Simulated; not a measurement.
Computed with an electronic-structure code, DFT PBE, scalar-relativistic, plane waves, PAW. All cells share a 420 eV cutoff and Γ-centred k meshes spaced at most about 0.3 Å⁻¹ (about 0.25 or finer for metals, 2π included). No spin polarisation.

Each guess is relaxed in cell and atoms at zero pressure, on a coarse mesh first where it starts far from rest and then on a converged one. The steps can't lower the symmetry of the start, but it can rise. Energies are static (0 K, no zero-point motion).

Two unrelaxed guesses for TeF:

Guess 1.

```cif
data_structure
_symmetry_space_group_name_H-M 'P4/mmm'
_symmetry_Int_Tables_number 123
_cell_length_a 3.9188
_cell_length_b 3.9188
_cell_length_c 6.2598
_cell_angle_alpha 90.000
_cell_angle_beta 90.000
_cell_angle_gamma 90.000
_cell_volume 96.13
loop_
_atom_site_label
_atom_site_type_symbol
_atom_site_symmetry_multiplicity
_atom_site_Wyckoff_symbol
_atom_site_fract_x
_atom_site_fract_y
_atom_site_fract_z
_atom_site_occupancy
Te1 Te 1 c 0.50000 0.50000 0.00000 1
Te2 Te 1 d 0.50000 0.50000 0.50000 1
F1 F 2 h 0.50000 0.50000 0.25919 1
```

Guess 2.

```cif
data_structure
_symmetry_space_group_name_H-M 'Fd-3m:1'
_symmetry_Int_Tables_number 227
_cell_length_a 7.3507
_cell_length_b 7.3507
_cell_length_c 7.3507
_cell_angle_alpha 90.000
_cell_angle_beta 90.000
_cell_angle_gamma 90.000
_cell_volume 397.18
loop_
_atom_site_label
_atom_site_type_symbol
_atom_site_symmetry_multiplicity
_atom_site_Wyckoff_symbol
_atom_site_fract_x
_atom_site_fract_y
_atom_site_fract_z
_atom_site_occupancy
Te1 Te 8 a 0.25000 0.25000 0.25000 1
F1 F 8 b 0.25000 0.75000 0.25000 1
```

Question: Where do they end, and which end is lower?

Answer: Guess 1 ends lower, by 168 meV/atom. Guess 1: P4/mmm at 24.0 Å³/atom → P4/mmm at 23.1 Å³/atom; Guess 2: Fd-3m at 24.8 Å³/atom → Fd-3m at 18.7 Å³/atom. Counting F atoms around Te (those within 1.25 times the shortest such distance or 1.15 times the sum of covalent radii; a plus sign parts nearer from farther groups; the shortest distance is added where it is long for a bond), the end of guess 1 has Te 2 and the end of guess 2 has Te 4+6 from 2.9 Å. The end of guess 2 holds Te–Te bonds in all directions (shortest 2.89 Å); in the end of guess 1 the shortest Te–Te distance is 3.20 Å, near bonding range too. End of guess 1. Conventional cell: a = 3.204 Å, c = 4.499 Å. Around Te lie 2 F at 2.25 Å; around F lie 2 Te at 2.25 Å. End of guess 2. Conventional cell: a = 6.684 Å. Te has 4 F at 2.89 Å, 4 Te at 2.89 Å and 6 F at 3.34 Å; F is surrounded by 4 F at 2.89 Å, 4 Te at 2.89 Å and 6 Te at 3.34 Å (long contacts).

Ends held by symmetry can be saddle points. Spin–orbit coupling, which can matter for Te, is left out. In P4/mmm an odd number of electrons in the primitive cell allows no gap without spin; a larger cell or a magnetic state could open one.
